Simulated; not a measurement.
The calculation used an electronic-structure code, DFT PBE, scalar-relativistic, plane waves, PAW. All cells share a 420 eV cutoff and Γ-centred k meshes spaced at most about 0.3 Å⁻¹ (2π included). No spin polarisation in the final relaxations.

These are static total energies at zero pressure.

Two relaxed structures of ScAl₂N₃:

A.

```yaml
crystal:
  lattice:
    - [-1.51537, 1.51537, 6.28068]
    - [1.51537, -1.51537, 6.28068]
    - [1.51537, 1.51537, -6.28068]
  atoms:
    - { symbol: Sc, position: [0.50000, 0.50000, 0.00000] }
    - { symbol: Al, position: [0.82985, 0.82985, 0.00000] }
    - { symbol: Al, position: [0.17015, 0.17015, 0.00000] }
    - { symbol: N, position: [0.00000, 0.00000, 0.00000] }
    - { symbol: N, position: [0.67357, 0.67357, 0.00000] }
    - { symbol: N, position: [0.32643, 0.32643, 0.00000] }
```

B.

```yaml
crystal:
  lattice:
    - [3.25375, 0.00000, 0.00000]
    - [-1.62688, 2.81783, 0.00000]
    - [0.00000, 0.00000, 15.58434]
  atoms:
    - { symbol: Sc, position: [0.66667, 0.33333, 0.49773] }
    - { symbol: Sc, position: [0.33333, 0.66667, 0.99773] }
    - { symbol: Al, position: [0.66667, 0.33333, 0.17202] }
    - { symbol: Al, position: [0.66667, 0.33333, 0.82854] }
    - { symbol: Al, position: [0.33333, 0.66667, 0.32854] }
    - { symbol: Al, position: [0.33333, 0.66667, 0.67202] }
    - { symbol: N, position: [0.66667, 0.33333, 0.29482] }
    - { symbol: N, position: [0.66667, 0.33333, 0.63650] }
    - { symbol: N, position: [0.66667, 0.33333, 0.95039] }
    - { symbol: N, position: [0.33333, 0.66667, 0.13650] }
    - { symbol: N, position: [0.33333, 0.66667, 0.45039] }
    - { symbol: N, position: [0.33333, 0.66667, 0.79482] }
```

Question: Which form is favoured at zero pressure, and by what margin per atom?

Answer: B is lower, by 68 meV/atom. A has Sc and Al ordered on rock salt sites, space group I4/mmm (No. 139), 9.6 Å³/atom and a gap of 0.73 eV on its mesh; B has Sc and Al ordered on wurtzite sites, space group P6_3mc (No. 186), 11.9 Å³/atom and a gap of 3.22 eV. Counting N atoms around Al and Sc (those within 1.25 times the shortest such distance or 1.15 times the sum of covalent radii), A has Sc 6, Al 6 and B has Sc 4, Al 4. The lower one is the more open, so pressure narrows the difference. Both come from invented guesses. A third cell relaxed alike, in P31m, lies 19 meV/atom below the lower of the two.

Kohn–Sham gaps at this level usually fall short of measured ones. Cells relaxed within their symmetry can be saddle points.

Timing: 3 of the runs behind this (PBE cell relaxation; inputs of 6 to 12 atoms) took 84 s to 1.9 min of wall time each, on one thread of Intel Xeon at 2.5 GHz (Skylake/Cascade Lake). Launch command: `dft run input.yaml --threads 1 --pin off --max-ram 2560MiB --backend cpu --events-out ev --progress --plain --runs-dir out`. The hosts were shared, and the program was a development build.
